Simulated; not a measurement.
# Pressure against volume in Hf₄N₂O

The structure comes from a proposed guess, relaxed at this level; another structure or a mixture of phases may lie lower.

Computed with DFT PBE, scalar-relativistic, plane waves, PAW. Settings of the last relaxation (7-atom cell): 420 eV, 12×12×4 k points, Gaussian smearing of 0.10 eV, no spin polarisation.

```
CELL_PARAMETERS angstrom
3.17878 0.00000 0.00000
-1.58939 2.75291 0.00000
0.00000 0.00000 10.79582
ATOMIC_POSITIONS crystal
Hf 0.66667 0.33333 0.86290
Hf 0.66667 0.33333 0.38098
Hf 0.33333 0.66667 0.13710
Hf 0.33333 0.66667 0.61902
N 0.00000 0.00000 0.74258
N 0.00000 0.00000 0.25742
O 0.00000 0.00000 0.00000
```

The cell was set to several volumes, with shape and atoms relaxed at each where symmetry leaves them free. Pressure is positive in compression, and energies count from the lowest row. No row has a gap on its mesh.

| row | V (Å³/atom) | P (GPa) | ΔE (meV/atom) |
| --- | --- | --- | --- |
| 1 | 11.877 | 33.62 | 152.9 |
| 2 | 12.281 | 23.19 | 81.3 |
| 3 | 12.686 | ? | ? |
| 4 | 13.091 | 6.55 | 8.0 |
| 5 | 13.496 | 0.00 | 0.0 |
| 6 | 13.901 | -5.54 | 7.2 |
| 7 | 14.306 | -10.27 | 27.4 |
| 8 | 14.846 | -15.53 | 71.2 |

**Question.** Find B = −V·ΔP/ΔV from rows 4 and 6 and from rows 1 and 2, and from the two its slope B′ and its value B0 at zero pressure.

**Answer.** Rows 4 and 6 give −(13.091 + 13.901)/2 × (-5.54 − (6.55))/(13.901 − 13.091) = 201.4 GPa at a mean pressure of 0.50 GPa. Rows 1 and 2 give −(11.877 + 12.281)/2 × (23.19 − (33.62))/(12.281 − 11.877) = 311.8 GPa at a mean pressure of 28.41 GPa. So B′ = (311.8 − 201.4)/(28.41 − (0.50)) = 3.96 and B0 = 201.4 − 3.96 × (0.50) = 199.4 GPa. A third-order Birch–Murnaghan fit to all the energies gives B0 = 200.6 GPa and B′ = 4.3.

**Question.** Estimate the pressure and energy of row 3.

**Answer.** From row 5, V0 = 13.496 × (1 + (0.00)/199.4) = 13.496 Å³/atom. Murnaghan's form P = (B0/B′)·[(V0/V)^B′ − 1] gives (199.4/3.96) × [(13.496/12.686)^3.96 − 1] = 13.99 GPa; the computed pressure is 14.24 GPa, so the estimate is off by -0.25 GPa. The work of compression from row 4, with the mean of the two pressures, gives ΔE = 8.0 + (13.99 + 6.55)/2 × (13.091 − 12.686)/160.2 × 1000 = 34.0 meV/atom (1 eV/Å³ = 160.2 GPa); the computed value is 34.1 meV/atom.

Spin–orbit coupling, which can matter for Hf, is left out. All volumes keep the k mesh of the relaxed cell. A later test with randomly moved atoms came back to the same energy, though modes that don't fit the test's cell weren't probed.

Hf₄N₂O resists compression strongly, with a bulk modulus near 200 GPa from both finite differences and the energy fit. B′ is less tightly fixed, at 3.96 or 4.3, but either value means ordinary stiffening under pressure. The energy well is correspondingly asymmetric: squeezing costs more than an equal expansion, because overlap repulsion rises steeply while bonding weakens more gradually as the atoms separate.

The coordinates show close-packed Hf layers with N and O in octahedral interstices and one interlayer left empty. The stiffness probably comes mainly from polar covalent bonds between Hf d and anion p states, with Hf–Hf bonding holding the structure together across the unfilled layer. The anions are too few to take up all the Hf valence electrons, so occupied metal d states fit the absence of a gap.

The smooth pressure curve gives no sign of an abrupt collapse within this structure over the sampled range. Resistance to volume change does not by itself establish high hardness, which also depends on shear and plastic flow.

Wall time of the runs with 7 atoms in the input, where recorded: PBE cell relaxation (2 runs), 53 s to 3.1 min each; PBE fixed-volume relaxation (7 runs), 2.6 to 4.4 min each. They ran on one thread of Arm Neoverse V1. Launch command: `dft run input.yaml --threads 1 --pin off --max-ram 2560MiB --backend cpu --events-out ev --progress --plain --runs-dir out`. Each time covers all that its run computed. The hosts were shared, so the times are rough. The program was a development build.
